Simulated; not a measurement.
An input:

```yaml
crystal:
  lattice:
    - [-3.1570614719, 3.1563054859, 1.227551779]
    - [3.1563054859, -3.1570614719, 1.227551779]
    - [1.7615277976, 1.7615277976, -1.2289363688]
  atoms:
    - { symbol: V, position: [1.2188e-06, 0.9999987812, 1.0] }
    - { symbol: V, position: [0.7499987812, 0.2500012188, 0.5] }
hamiltonian:
  xc: pbe
  pseudopotentials:
    kind: paw
    paw:
      V: "pseudopotentials/V.paw"
basis:
  ecutwfc: 420
  fft_grid_basis: typed
kpoints:
  mp_grid: { grid: [16, 16, 14], shift: [0, 0, 0] }
magnetization:
  spin_polarized: false
scf:
  occupations: { method: fermi_dirac, width: 0.1 }
  lower_state_search: "off"
output:
  stress: true
```

and its output:

```
Engine: dft, x86_64-unknown-linux-gnu
Pseudopotentials: kind: paw
Pseudopotential: V, paw, valence charge 13, recommended cutoff 420 eV (normal) 
Functional definition: PBE
  parameter kappa = 0.804
  parameter beta = 0.06672455060314922
  exchange = pbe_x(kappa = kappa, mu = beta*pi^2/3)
  correlation = pbe_c(beta = beta)
Crystal: 2 atoms, lattice volume = 27.298 Å³
Basis set: ecut = 420 eV, 539 PW (Γ)
Bands: 17, of which v1, the nominal top of the filled ones, is band 13 counted from 1 (12 counted from 0)
Symmetry: 4 space group operations
Space group: C2/c (ITA 15), of the structure as read, at distance tolerance 3.0e-5 Å
k-points: 962 of 3584
Non-local potential: V, projectors of the file, l = 0: 3, l = 1: 2, l = 2: 3, l = 3: 1
PAW form: soft (Blöchl's): semilocal exchange-correlation on the pseudo side does not see the compensation charge
PAW one-centre angular grid: V, 590 points (default); XC on 64 Gauss nodes
Initial density: superposition of atomic densities (neutral atoms: chi_scale 0, normalization atom), corrected by the library's trained network
Initial wavefunctions: pseudopotential atomic-orbital guess
Functional: x = pbe(κ = 0.804, μ = 0.2195149727645171), c = pbe(β = 0.06672455060314922)
SCF iter   1: F=—  HF=-5824.658043 eV  |F-HF|=—  |Δ(HF+E_count)|=         —  Δρ=4.23e-3  dr2=2.66e-3  ethr=1.77e-3  ⟨swp⟩=3.9  Hψ=59482  notcnv=0
SCF iter   2: F=—  HF=-5824.657837 eV  |F-HF|=—  |Δ(HF+E_count)|=   2.06e-4  Δρ=2.23e-3  dr2=7.47e-4  ethr=1.02e-5  ⟨swp⟩=1.0  Hψ=24050  notcnv=0
SCF iter   3: F=—  HF=-5824.657808 eV  |F-HF|=—  |Δ(HF+E_count)|=   2.87e-5  Δρ=2.53e-4  dr2=1.02e-5  ethr=2.87e-6  ⟨swp⟩=2.1  Hψ=20838  notcnv=0
SCF iter   4: F=—  HF=-5824.657806 eV  |F-HF|=—  |Δ(HF+E_count)|=   2.26e-6  Δρ=9.01e-5  dr2=1.75e-6  ethr=3.93e-8  ⟨swp⟩=2.8  Hψ=30377  notcnv=0
iter 5 did not close the SCF: its close was put off for the readings that it lacked (scf_convergence_deferred on its scf_iter line)
SCF iter   5: F=-5824.657805 eV  HF=-5824.657805 eV  |F-HF|=2.56e-8  |Δ(HF+E_count)|=   4.03e-7  Δρ=1.63e-5  dr2=8.57e-8  ethr=6.73e-9  ⟨swp⟩=2.6  Hψ=27342  notcnv=0
SCF iter   6: F=—  HF=-5824.657805 eV  |F-HF|=—  |Δ(HF+E_count)|=   5.40e-8  Δρ=1.23e-5  dr2=1.56e-7  ethr=3.30e-10  ⟨swp⟩=2.1  Hψ=25823  notcnv=0
SCF iter   7: F=-5824.657805 eV  HF=-5824.657805 eV  |F-HF|=2.86e-10  |Δ(HF+E_count)|=   4.00e-8  Δρ=1.45e-6  dr2=3.84e-10  ethr=3.30e-10  ⟨swp⟩=2.0  Hψ=47869  notcnv=0
SCF 1 converged in 7 iterations: F = -5824.657805 eV  dr2 = 3.84e-10
SCF converged after 7 iterations
Free energy (F): -5824.657805 eV
Harris-Foulkes:  -5824.657805 eV  (|F-HF|=2.86e-10)
Internal energy: -5824.567120 eV  (E = F + TS)
E sigma→0 (E₀):  -5824.612463 eV
Entropy (-TS):   -0.090685 eV (-45.343 meV/atom)
Fermi energy:    16.437123 eV
--- Per-component energies (eV) ---
  E_band       = -295.213532
  E_kinetic    = 672.772007
  E_local      = -1818.874404  (includes V_loc(G=0)·N_el)
  E_nonlocal   = -90.714036
  E_hartree    = 834.091089
  E_xc         = -260.839817
  E_vxc        = -330.676555  (∫ρ·V_xc dr)
  E_paw        = -2225.707554  (= ΣΔE_a)
  E_vpaw       = -395.903711  (= ΣTr[D̂ρ^β])
  E_aug_tail   = 0.000514  (compensation charges beyond the density's cutoff)
  E_ewald      = -2935.294919
  E_smearing   = -0.090685  (= −TS)
  E_closure    = 0.000000  (closes the sum)
  Σ components = -5824.657805   (vs F -5824.657805, Δ=0.00e0)
--- Stress (GPa, compression-positive) ---
       -0.062308      -0.193008       0.033730
       -0.193008      -0.062308       0.033730
        0.033730       0.033730       0.069923
  P = ⅓ Tr σ = -0.0182 GPa (-0.182 kbar)
```

Launched by

```sh
dft run input.yaml --threads 1 --pin off --max-ram 3584MiB --backend cpu --events-out ev --progress --plain --runs-dir out
```

On 1 thread of Intel(R) Xeon(R) Platinum 8259CL CPU @ 2.50GHz (Skylake/Cascade Lake) (shared host) this took about 39 s of wall time and 34 s of CPU time.
